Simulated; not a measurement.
A series in volume ratio on HfPt

Plane-wave density functional theory, PAW datasets, Gaussian smearing 0.05 eV: equation of state, the given cell scaled in volume with shape and atoms relaxed at each volume. The results are calculated, by an electronic-structure code.

The cell before it is scaled or strained (space group Pm-3m, No. 221):
```
CELL_PARAMETERS angstrom
3.31300 0.00000 0.00000
0.00000 3.31300 0.00000
0.00000 0.00000 3.31300
ATOMIC_POSITIONS crystal
Hf 0.00000 0.00000 0.00000
Pt 0.50000 0.50000 0.50000
```

Settings of every row: paw set soft_2; functional r2SCAN; spin treatment none; moment partition spheres; spin axis none; wave cutoff 500 eV; k mesh 10x10x10; symmetry use detected.

Atom hubbard u: 0 on all atoms.

Limits: no spin-orbit coupling, which can matter with elements this heavy.

```csv
row,volume ratio,V (Å³/atom),pressure (GPa),energy above given cell (meV per atom)
1,0.96,17.455,8.687,19
2,0.98,17.818,4.103,4.6
3,1,18.182,?,?
4,1.02,18.546,-3.684,4.22
5,1.04,18.909,-6.989,16.4
6,1.07,19.455,-11.273,47.87
```

Question: what pressure should row 3 give?

Worked fit of pressure. Take u = (V_r/V)^(2/3) − 1 with V_r = 18.546 Å³ an atom, which is twice the finite (Eulerian) strain; such expansions in the strain, on which the Birch-Murnaghan equation of state is built, carry the rest volume and the bulk modulus. The shown rows have u = 0.04125, 0.02706, 0, -0.01284, -0.0314. Least squares give pressure = −3.694 + 266.7 × u + 807.5 × u² GPa; a straight line predicts inner rows, each left out in turn, worse (root mean square 0.48 against 0.016 GPa). The rows lie off it by 0.006, -0.011, 0.010, -0.004, -0.001 (root mean square 0.0074 GPa). The pressure vanishes at u = 0.0133, or V = 18.18 Å³ an atom, and there the bulk modulus with shape and atoms relaxed is B = −V dP/dV = (2/3)(1 + u) dP/du = 195 GPa. The withheld row has u = 0.0133, so the fit gives −3.694 + 266.7 × (0.0133) + 807.5 × (0.0133)² = -0.004 GPa.

The calculation gave 0.001 GPa. The fit lies 0.005 GPa (500 % of the value, 0.025 % of the column's range) below it; its largest miss of a shown row is 0.011 GPa.

The other values of row 3: energy above given cell 0 meV per atom.

Run times: 6 of the runs behind this (r2SCAN single point; inputs of 2 atoms) took 3.3 to 19 s of wall time each (median 4.8 s), on 2 threads of Arm Neoverse V1. Launch command: `dft run input.yaml --threads 2 --pin off --max-ram 2662MiB --backend cpu --events-out ev --progress --plain --runs-dir out`. The hosts were shared, and the program was a development build.
